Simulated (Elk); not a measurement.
## Structural energies of virtual metals along a row

Elk 11.2.3 (with local patches), all-electron APW+lo under LDA, scalar-relativistic bands without spin–orbit coupling, R·Kmax = 7.5, k spacing 0.17 Å⁻¹, smearing 0.05 to 0.08 eV. Each row is a metal of one kind of atom with the nuclear charge Z (fractional values are virtual atoms), in bcc, fcc and hcp (c/a = 1.62) at the volume given, which was set and not relaxed, so trends mix Z with V. N(EF) comes from the interpolated density of states. Spin is left out. Energies are extrapolated to zero smearing and carry up to 10 meV/atom of mesh noise.

| Z | V (Å³/atom) | fcc − bcc (meV/atom) | hcp − bcc (meV/atom) | N(EF) bcc (states/eV) | sphere radius (bohr) |
| --- | --- | --- | --- | --- | --- |
| 38.06 | 53.71 | -5 | -1 | 1.33 | 2.60 |
| 39.52 | 29.38 | ? | ? | 2.67 | 2.60 |
| 40.03 | 23.24 | -37 | ? | 1.91 | 2.60 |
| 47.53 | 20.63 | -5 | -9 | 0.27 | 2.60 |

Task: Fill in "hcp − bcc (meV/atom)" for the row "39.52".

Result: -173.

Task: Give the missing entry: row "39.52", column "fcc − bcc (meV/atom)".

Result: -132.

Task: What belongs in the row "40.03", column "hcp − bcc (meV/atom)"?

Result: -68.

Time and hardware: 12 timed runs behind this needed 15 to 55 s of wall time each (median 20 s), on one thread of Arm Neoverse N1. Launch command: `OMP_NUM_THREADS=1 elk`. The hosts were shared with other jobs.
